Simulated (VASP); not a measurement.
The system is TiBr3.

```
Ti Br
1.0
     4.46315    0.00000    0.00000
    -2.23158    3.86520    0.00000
     0.00000    0.00000    6.73385
Ti Br
1 3
Direct
  0.00000 0.00000 0.50000
  0.50000 0.00000 0.00000
  0.00000 0.50000 0.00000
  0.50000 0.50000 0.00000
```

The cell was built by a generator and needn't be a form met in nature.

```yaml
Program: VASP 6.6.1
Task: relaxation of cell and atoms
Functional: PBE
Potentials_or_basis: VASP PAW PBE potentials, release 64 (Ti_sv, Br)
Cutoff: 520 eV
k_mesh: 4 × 4 × 3
Occupations: gaussian, width 0.15 eV
Spin: no spin polarisation
```

At the start: pressure 38.0 GPa; volume 29.04 Å³/atom.

Where does the relaxation end?

Over 19 steps the energy falls by 3744.5 meV/atom and the volume is 25.59 Å³/atom (-11.9 %); space group P6/mmm (No. 191, to 0.05 Å).

Step by step:
| step | energy change (eV) | largest force (eV/Å) | pressure (GPa) | volume (Å³) |
| --- | --- | --- | --- | --- |
| 1 | 0.0000 | 0.0000 | 38.01 | 116.17 |
| 2 | 0.2311 | 0.0000 | -1.95 | 260.14 |
| 3 | -9.4162 | 0.0000 | -2.92 | 245.32 |
| 4 | -9.5863 | 0.0000 | -1.39 | 233.59 |
| 5 | -9.6433 | 0.0000 | -0.49 | 230.85 |
| 6 | -9.8394 | 0.0000 | -1.85 | 223.06 |
| 7 | -10.5207 | 0.0000 | -1.96 | 199.46 |
| 8 | -12.1924 | 0.0000 | -4.39 | 151.28 |
| 9 | 117.9112 | 0.0000 | 769.85 | 50.91 |
| 10 | 40.5716 | 0.0000 | 3.86 | 149.65 |
| 11 | -4.6866 | 0.0000 | 5.73 | 100.93 |
| 12 | -10.3419 | 0.0000 | 46.44 | 76.09 |
| 13 | -14.2768 | 0.0000 | -0.30 | 96.81 |
| 14 | -14.5208 | 0.0000 | 11.09 | 86.47 |
| 15 | -14.6944 | 0.0000 | 4.08 | 91.27 |
| 16 | -14.9393 | 0.0000 | 2.67 | 97.42 |
| 17 | -14.9411 | 0.0000 | 2.66 | 98.16 |
| 18 | -14.9675 | 0.0000 | -1.17 | 104.76 |
| 19 | -14.9780 | 0.0000 | -0.01 | 102.34 |

Final structure:
```
CELL_PARAMETERS angstrom
6.84298 0.00000 0.00000
-3.42149 5.92620 0.00000
0.00000 0.00000 2.52374
ATOMIC_POSITIONS crystal
Ti 0.00000 0.00000 0.50000
Br 0.50000 0.00000 0.00000
Br 0.00000 0.50000 0.00000
Br 0.50000 0.50000 0.00000
```

Caveat: the k mesh is coarse (spacing up to 0.41 Å⁻¹), so the values aren't converged; this functional lacks dispersion, which binds the layers, so the pressure and a relaxed spacing across them are unreliable; an odd number of electrons without spin polarisation forces a metal; a magnetic or distorted state may lie lower.

Cost: the PBE cell relaxation behind this (4 atoms in its input) took 4.4 min of wall time on 2 MPI ranks of AMD EPYC 9R45 (Zen 5). The command was `mpirun -np 2 vasp_std > vasp.out`. The host was shared, so the time is rough.
